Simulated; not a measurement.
NiSbCO, single run

The input file (plane waves):

```yaml
crystal:
  lattice:
    - [3.717062, -0.02149, -0.046954]
    - [-0.02149, 3.797469, -0.007814]
    - [-0.093998, -0.015642, 7.570927]
  atoms:
    - { symbol: Sb, position: [0.263638, 0.262067, 0.145453] }
    - { symbol: Sb, position: [0.74009, 0.753598, 0.852924] }
    - { symbol: Ni, position: [0.775876, 0.241641, 0.494836] }
    - { symbol: Ni, position: [0.262625, 0.757839, 0.514955] }
    - { symbol: O, position: [0.774985, 0.256849, 0.021352] }
    - { symbol: O, position: [0.256475, 0.741536, 0.000736] }
    - { symbol: C, position: [0.240277, 0.263507, 0.621493] }
    - { symbol: C, position: [0.763441, 0.759437, 0.376369] }
kpoints:
  mp_grid: { grid: [5, 5, 3], shift: [0.0, 0.5, 0.5] }
magnetization:
  spin_polarized: true
scf:
  occupations: { method: gaussian, width: 0.005 }
hamiltonian:
  pseudopotentials: { kind: paw }
  xc: pbe
  hubbard: { projectors: atomic, sites: [{ species: Ni, l: d, u_eff: 4.01 }] }
basis:
  ecutwfc: 420
output:
  forces: true
  stress: true
  eigenvalues: true
  write_density: true
  write_potential: true
  elf: true
  volumetric_format: npy
```

Launch command:

```bash
dft run input.yaml --threads 1 --pin off --max-ram 2560MiB --backend cpu --events-out ev --progress --plain --runs-dir out
```

Origin of the cell: a cell with some sites substituted, so it need not be a known compound.

Output (shortened):

```
SCF iter   1: F=—  HF=-26331.022567 eV  Δρ=2.17e-1  dr2=6.34e2  dr2_m=0.00e0  M=0.000 μB ∫|m|=0.000 μB  defer=7
SCF iter   2: F=—  HF=-26285.016188 eV  Δρ=1.38e-1  dr2=5.66e1  dr2_m=0.00e0  M=0.000 μB ∫|m|=0.000 μB  defer=63
SCF iter   3: F=—  HF=-26277.177946 eV  Δρ=5.61e-2  dr2=1.74e1  dr2_m=0.00e0  M=0.000 μB ∫|m|=0.000 μB  defer=115
SCF iter   4: F=—  HF=-26274.613579 eV  Δρ=2.95e-2  dr2=2.63e0  dr2_m=0.00e0  M=0.000 μB ∫|m|=0.000 μB  defer=84
SCF iter   5: F=—  HF=-26273.977443 eV  Δρ=1.94e-2  dr2=1.20e0  dr2_m=0.00e0  M=0.000 μB ∫|m|=0.000 μB  defer=105
SCF iter   6: F=—  HF=-26274.061289 eV  Δρ=3.32e-2  dr2=3.74e0  dr2_m=0.00e0  M=0.000 μB ∫|m|=0.000 μB  defer=105  recentre
SCF iter   7: F=—  HF=-26269.319838 eV  Δρ=1.04e-1  dr2=1.77e0  dr2_m=7.22e0  M=5.467 μB ∫|m|=5.467 μB  defer=105
SCF iter   8: F=—  HF=-26272.927794 eV  Δρ=5.78e-2  dr2=3.59e-1  dr2_m=2.49e0  M=1.472 μB ∫|m|=1.584 μB  defer=153
SCF iter   9: F=—  HF=-26273.551728 eV  Δρ=4.99e-2  dr2=5.53e-1  dr2_m=1.72e0  M=1.200 μB ∫|m|=1.296 μB  defer=223
SCF iter  10: F=—  HF=-26274.626175 eV  Δρ=5.75e-2  dr2=9.22e0  dr2_m=2.87e-1  M=1.093 μB ∫|m|=1.190 μB  defer=223  recentre
[… 6 lines left out …]
SCF iter  17: F=—  HF=-26274.297154 eV  Δρ=6.81e-4  dr2=1.72e-3  dr2_m=0.00e0  M=0.000 μB ∫|m|=0.000 μB  defer=111
SCF iter  18: F=—  HF=-26274.297030 eV  Δρ=2.38e-4  dr2=1.89e-4  dr2_m=0.00e0  M=0.000 μB ∫|m|=0.000 μB  defer=111
SCF iter  19: F=—  HF=-26274.297024 eV  Δρ=1.53e-4  dr2=6.86e-5  dr2_m=0.00e0  M=0.000 μB ∫|m|=0.000 μB  defer=111
SCF iter  20: F=—  HF=-26274.297015 eV  Δρ=6.22e-5  dr2=1.18e-5  dr2_m=0.00e0  M=0.000 μB ∫|m|=0.000 μB  defer=111
SCF iter  21: F=—  HF=-26274.297015 eV  Δρ=2.27e-5  dr2=1.58e-6  dr2_m=0.00e0  M=0.000 μB ∫|m|=0.000 μB  defer=111
SCF iter  22: F=—  HF=-26274.297015 eV  Δρ=5.37e-6  dr2=1.26e-7  dr2_m=0.00e0  M=0.000 μB ∫|m|=0.000 μB  defer=111
SCF iter  23: F=-26274.297015 eV  HF=-26274.297015 eV  Δρ=3.02e-6  dr2=4.34e-8  dr2_m=0.00e0  M=0.000 μB ∫|m|=0.000 μB
SCF iter  24: F=-26274.297015 eV  HF=-26274.297015 eV  Δρ=1.71e-6  dr2=9.67e-9  dr2_m=0.00e0  M=0.000 μB ∫|m|=0.000 μB
SCF iter  25: F=-26274.297014 eV  HF=-26274.297015 eV  Δρ=1.56e-5  dr2=8.59e-7  dr2_m=0.00e0  M=0.000 μB ∫|m|=0.000 μB  κ⁻¹=1.0e0(r=1)
SCF iter  26: F=-26274.297015 eV  HF=-26274.297015 eV  Δρ=3.28e-6  dr2=4.01e-8  dr2_m=0.00e0  M=0.000 μB ∫|m|=0.000 μB
an SCF along what the orbitals of the run's state read of its open shells (or to have them read: on a GPU, or by another smearing), with the run's symmetry operations kept, reached no lower state that the run goes on to. […]
SCF converged after 26 iterations
an eigenvalue changed by more than its tolerance at an iteration that met the thresholds in force, so the SCF went on 2 times, its first undamped step at iteration 24: the last check found none over its tolerance
Magnetization: 0.0000 μB (43.0000 up, 43.0000 down)
Absolute magnetization: 0.0000 μB (∫|ρ↑−ρ↓|)
Spin contamination: 0.0000 ħ² per cell (⟨S²⟩ above its minimum at these occupations)
Per-site moments (μB) at R_I (Å): [(0.0, 0.834908), (0.0, 0.883364), (0.0, 0.806236), (0.0, 0.844740), (0.0, 0.834908), (0.0, 0.878196), (0.0, 0.806236), (0.0, 0.839580)]
Free energy (F): -26274.297015 eV
Harris-Foulkes:  -26274.297015 eV  (|F-HF|=3.81e-8)
Internal energy: -26274.296940 eV  (E = F + TS)
E sigma→0 (E₀):  -26274.296978 eV
Entropy (-TS):   -0.000075 eV (-0.009 meV/atom)
Fermi energy:    12.096556 eV
--- Per-component energies (eV) ---
  E_band       = -1033.173256
  E_kinetic    = 1493.421288
  E_local      = -13169.937306  (includes V_loc(G=0)·N_el)
  E_nonlocal   = 2154.700822
  E_hartree    = 5680.003102
  E_xc         = -685.549431
  E_vxc        = -712.235184  (∫ρ·V_xc dr)
  E_hubbard    = 3.363308  (on-site DFT+U / exact-exchange correction)
  E_vhub       = -29.598385  (the Hubbard potential's part of the band-sum identity)
  E_paw        = -12927.245460  (= ΣΔE_a)
  E_vpaw       = -2129.525137  (= ΣTr[D̂ρ^β])
  E_aug_tail   = 0.005880  (compensation charges beyond the density's cutoff)
  E_ewald      = -8823.059143
  E_smearing   = -0.000075  (= −TS)
  Σ components = -26274.297015   (vs F -26274.297015, Δ=0.00e0)
--- Forces (eV/Å), atoms counted from 1 ---
  atom   1  Sb     0.583222    -0.149427     3.663477
  atom   2  Sb     0.037308    -0.048894    -2.637119
  atom   3  Ni    -0.137454     0.188791     0.071104
  atom   4  Ni    -0.074021    -0.124727    -0.390059
  atom   5  O     -0.958307    -0.166410    -1.739479
  atom   6  O      0.236124     0.428013     0.280810
  atom   7  C      0.385445    -0.131330    -1.155457
  atom   8  C     -0.072316     0.003982     1.906723
  max |Σ_I F_I| component: 2.10e-6 eV/Å
--- Stress (GPa, compression-positive) ---
        0.198393       0.748449       1.148889
        0.748448      -9.642026      -0.933829
        1.148890      -0.933828       3.146978
  P = ⅓ Tr σ = -2.0989 GPa (-20.989 kbar)
Occupation matrices written to <dir>
```

Caveats: no moments, though an odd count or open d shells may carry them; no spin-orbit coupling, though heavy elements are present; spin is on but no moment was typed; the k mesh is coarse if the cell is a metal.

The run took 290 s of wall time on 1 CPU thread(s) of a shared host, from the program's own first density.
